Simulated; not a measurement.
Structure optimisation: rubidium, diamond

Theory: DFT, LDA (PW92), plane waves (420 eV) with PAW, scalar-relativistic. The PAW files were generated under PBE, with cores re-solved for the functional.

k-point mesh 6×6×6, Fermi-Dirac smearing 0.1 eV, no spin polarisation. Cell and atoms relax.

Starting structure:

```yaml
crystal:
  lattice:
    - [0.0, 4.8991917204, 4.8991917204]
    - [4.8991917204, 0.0, 4.8991917204]
    - [4.8991917204, 4.8991917204, 0.0]
  atoms:
    - { symbol: Rb, position: [0.125, 0.125, 0.125] }
    - { symbol: Rb, position: [0.875, 0.875, 0.875] }
hamiltonian:
  xc: lda
  pseudopotentials:
    kind: paw
    paw:
      Rb: "pseudopotentials/Rb.paw"
basis:
  ecutwfc: 420
  fft_grid_basis: typed
kpoints:
  mp_grid: { grid: [6, 6, 6], shift: [0, 0, 0] }
magnetization:
  spin_polarized: false
scf:
  occupations: { method: fermi_dirac, width: 0.1 }
relax:
  max_steps: 60
  f_tol: 0.01
  cell: {}
```

Problem. What cell does the relaxation end in?

Solution. Fd-3m with a = 9.798 Å; 117.59 Å³ per atom against 117.59 at the start (0.0 %).

Problem. How much energy does the relaxation gain?

Solution. 0.0 meV per atom.

Path of the relaxation (the plane waves are chosen anew near the end, which can shift the energy a little):

```
step  E − E(final) (meV/atom)  V (Å³/atom)  P (GPa)  max force (eV/Å)
   0                     0.00      117.591     0.02             0.000
   1                     0.00      117.591     0.02             0.000
```

Time and hardware: the run behind this (2 atoms in its input) needed 1.9 s of wall time on 2 threads of Intel Xeon Platinum 8559C (Emerald Rapids). The host was shared, and the program was a development build.
